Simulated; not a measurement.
An input:

```yaml
crystal:
  lattice:
    - [0.0, 5.4366718706, 5.4366718706]
    - [5.4366718706, 0.0, 5.4366718706]
    - [5.4366718706, 5.4366718706, 0.0]
  atoms:
    - { symbol: Cs, position: [0.125, 0.125, 0.125] }
    - { symbol: Cs, position: [0.875, 0.875, 0.875] }
hamiltonian:
  xc: r2scan
  pseudopotentials:
    kind: paw
    paw:
      Cs: "pseudopotentials/Cs.paw"
basis:
  ecutwfc: 500
  fft_grid_basis: typed
kpoints:
  mp_grid: { grid: [6, 6, 6], shift: [0, 0, 0] }
magnetization:
  spin_polarized: false
scf:
  occupations: { method: fermi_dirac, width: 0.1 }
  lower_state_search: "off"
output:
  stress: true
```

and its output:

```
Engine: dft, x86_64-unknown-linux-gnu
Pseudopotentials: kind: paw
Pseudopotential: Cs, paw, valence charge 9, recommended cutoff 500 eV (meta_gga) 
Functional definition: r2SCAN
  parameter k0 = 0.174
  parameter k1 = 0.065
  parameter a1 = 4.9479
  exchange = r2scan_x(k0 = k0, k1 = k1, a1 = a1)
  correlation = r2scan_c
Crystal: 2 atoms, lattice volume = 321.388 Å³
Basis set: ecut = 500 eV, 8099 PW (Γ), exchange–correlation on 240×240×240 points (64 copies of the dense FFT grid, shifted against one another)
Bands: 13, of which v1, the nominal top of the filled ones, is band 9 counted from 1 (8 counted from 0)
Symmetry: 48 space group operations
Space group: Fd-3m (ITA 227), of the structure as read, at distance tolerance 6.8e-5 Å
k-points: 16 of 216
Non-local potential: Cs, projectors of the file, l = 0: 3, l = 1: 2, l = 2: 2, l = 3: 2
PAW form: soft (Blöchl's): semilocal exchange-correlation on the pseudo side does not see the compensation charge
PAW frozen core: Cs, regenerated for the run's functional (the file was generated under x = pbe(κ = 0.804, μ = 0.2195149727645171), c = pbe(β = 0.06672455060314922))
PAW one-centre angular grid: Cs, 302 points (default); XC on 160 Gauss nodes
Initial density: superposition of atomic densities (neutral atoms: chi_scale 0, normalization atom), corrected by the library's trained network
Initial wavefunctions: pseudopotential atomic-orbital guess
Functional: x = r2scan, c = r2scan; τ floored in thin density (d = 2e-4 eV/Å³)
SCF iter   1: F=-11371.268870 eV  HF=-11371.283624 eV  |F-HF|=1.48e-2  |Δ(HF+E_count)|=         —  Δρ=2.31e-3  dr2=6.26e-2  dr2_τ=4.99e-4  ethr=1.77e-3  ⟨swp⟩=6.2  Hψ=1445  notcnv=0
SCF iter   2: F=-11371.283172 eV  HF=-11371.279703 eV  |F-HF|=3.47e-3  |Δ(HF+E_count)|=   3.92e-3  Δρ=8.70e-4  dr2=1.12e-2  dr2_τ=2.32e-4  ethr=3.48e-4  ⟨swp⟩=2.3  Hψ=603  notcnv=0
SCF iter   3: F=-11371.284590 eV  HF=-11371.283119 eV  |F-HF|=1.47e-3  |Δ(HF+E_count)|=   3.42e-3  Δρ=3.93e-4  dr2=2.22e-3  dr2_τ=2.89e-5  ethr=6.20e-5  ⟨swp⟩=2.5  Hψ=466  notcnv=0
SCF iter   4: F=-11371.285841 eV  HF=-11371.285461 eV  |F-HF|=3.80e-4  |Δ(HF+E_count)|=   2.34e-3  Δρ=9.16e-5  dr2=1.46e-4  dr2_τ=6.35e-7  ethr=1.24e-5  ⟨swp⟩=2.0  Hψ=438  notcnv=0
SCF iter   5: F=-11371.286267 eV  HF=-11371.286183 eV  |F-HF|=8.38e-5  |Δ(HF+E_count)|=   7.22e-4  Δρ=3.25e-5  dr2=1.91e-5  dr2_τ=5.86e-8  ethr=8.13e-7  ⟨swp⟩=3.0  Hψ=440  notcnv=0
SCF iter   6: F=-11371.286446 eV  HF=-11371.286437 eV  |F-HF|=9.17e-6  |Δ(HF+E_count)|=   2.54e-4  Δρ=8.56e-6  dr2=1.16e-6  dr2_τ=5.85e-9  ethr=1.06e-7  ⟨swp⟩=3.6  Hψ=440  notcnv=0
SCF iter   7: F=-11371.286460 eV  HF=-11371.286459 eV  |F-HF|=9.45e-7  |Δ(HF+E_count)|=   2.23e-5  Δρ=2.57e-6  dr2=4.37e-8  dr2_τ=3.05e-10  ethr=5.56e-10  ⟨swp⟩=4.1  Hψ=1130  notcnv=0
SCF 1 converged in 7 iterations: F = -11371.286460 eV  dr2 = 4.37e-8
SCF converged after 7 iterations
Free energy (F): -11371.286460 eV
Harris-Foulkes:  -11371.286459 eV  (|F-HF|=9.45e-7)
Internal energy: -11371.208152 eV  (E = F + TS)
E sigma→0 (E₀):  -11371.247306 eV
Entropy (-TS):   -0.078308 eV (-39.154 meV/atom)
Fermi energy:    1.178914 eV
--- Per-component energies (eV) ---
  E_band       = -223.234247
  E_kinetic    = 280.919488
  E_local      = -984.239079  (includes V_loc(G=0)·N_el)
  E_nonlocal   = 58.656443
  E_hartree    = 358.916950
  E_xc         = -321.071642
  E_vxc        = -270.409128  (∫ρ·V_xc dr)
  E_paw        = -10186.654338  (= ΣΔE_a)
  E_vpaw       = -39.656611  (= ΣTr[D̂ρ^β])
  E_aug_tail   = -0.000000  (compensation charges beyond the density's cutoff)
  E_vtau       = 13.662718  (kinetic-family band-sum trace: ∫τ·v_τ [+ j·A + Jᵃ·Aᵃ] dr)
  E_ewald      = -577.835733
  E_core_change = 0.099758  (= ΣΔE_core)
  E_smearing   = -0.078308  (= −TS)
  E_closure    = -0.000000  (closes the sum)
  Σ components = -11371.286460   (vs F -11371.286460, Δ=0.00e0)
--- Stress (GPa, compression-positive) ---
        0.055573       0.000000      -0.000000
        0.000000       0.055573      -0.000000
       -0.000000       0.000000       0.055573
  P = ⅓ Tr σ = 0.0556 GPa (0.556 kbar)
```

Command:

```sh
dft run input.yaml --threads 1 --pin off --max-ram 3584MiB --backend cpu --events-out ev --progress --plain --runs-dir out
```

On 1 thread of Intel(R) Xeon(R) Platinum 8259CL CPU @ 2.50GHz (Skylake/Cascade Lake) (shared host) this took about 25 s of wall time and 24 s of CPU time.
